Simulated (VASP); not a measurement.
## Mg2ZnO3: single point with PBE

Crystal: Mg2ZnO3.

```xyz
12
Lattice="-1.5143 2.1377 4.5356 3.0286 -4.2754 9.0712 1.5143 2.1377 -4.5356" Properties=species:S:1:pos:R:3 pbc="T T T"
Mg    0.0000    0.0000    3.0331
Mg    1.5143   -2.1377    7.5687
Mg    0.0000    0.0000    6.0381
Mg    1.5143   -2.1377   10.5737
Zn    0.0000    0.0000    0.0000
Zn    1.5143   -2.1377    4.5356
O     1.5143    0.0000    1.5562
O     3.0286   -2.1377    6.0918
O     0.0000    2.1377    2.9794
O     1.5143    0.0000    7.5150
O     0.0000    2.1377    0.0000
O     1.5143    0.0000    4.5356
```

The cell was built by a generator and needn't be a form met in nature.

```json
{"Program": "VASP 6.6.1", "Task": "single point", "Functional": "PBE", "Potentials or basis": "VASP PAW PBE potentials, release 64 (Mg, Zn, O)", "Cutoff": "520 eV", "k mesh": "7 × 7 × 7", "Occupations": "gaussian, width 0.05 eV", "Spin": "no spin polarisation", "Further INCAR settings": "PREC = Normal; LREAL = Auto; ALGO = Fast; EDIFF = 1e-05"}
```

```yaml
Pressure: 0.0 GPa
Largest_force: 0.005 eV/Å
Band_gap_on_the_k_mesh: 2.69 eV
```

Forces on the atoms (eV/Å):
```
Mg   0.000  0.000 -0.004
Mg   0.000  0.000 -0.004
Mg   0.000  0.000  0.004
Mg   0.000  0.000  0.004
Zn   0.000  0.000  0.000
Zn   0.000  0.000  0.000
O    0.000  0.000 -0.005
O    0.000  0.000 -0.005
O    0.000  0.000  0.005
O    0.000  0.000  0.005
O    0.000  0.000  0.000
O    0.000  0.000  0.000
```

Stress tensor (GPa, compression positive):
```
-0.02  0.00  0.00
 0.00 -0.10  0.00
 0.00  0.00 -0.02
```

Levels at points of the mesh, in eV from the valence-band top:
```csv
k point,band 31,band 32,band 33,band 34,band 35,band 36,band 37,band 38
"(0.00, 0.00, 0.00)",-0.67,-0.62,-0.62,-0.60,2.69,5.86,8.46,8.90
```

Wall time 11 min on 1 thread of Intel(R) Xeon(R) Platinum 8259CL CPU @ 2.50GHz (Skylake/Cascade Lake), on a shared host, peak memory 0.43 GiB.

Caveat: an odd mesh through Γ misses points on the zone boundary, where band edges often lie. A hybrid or GW would open this gap; PBE tends to underestimate it.
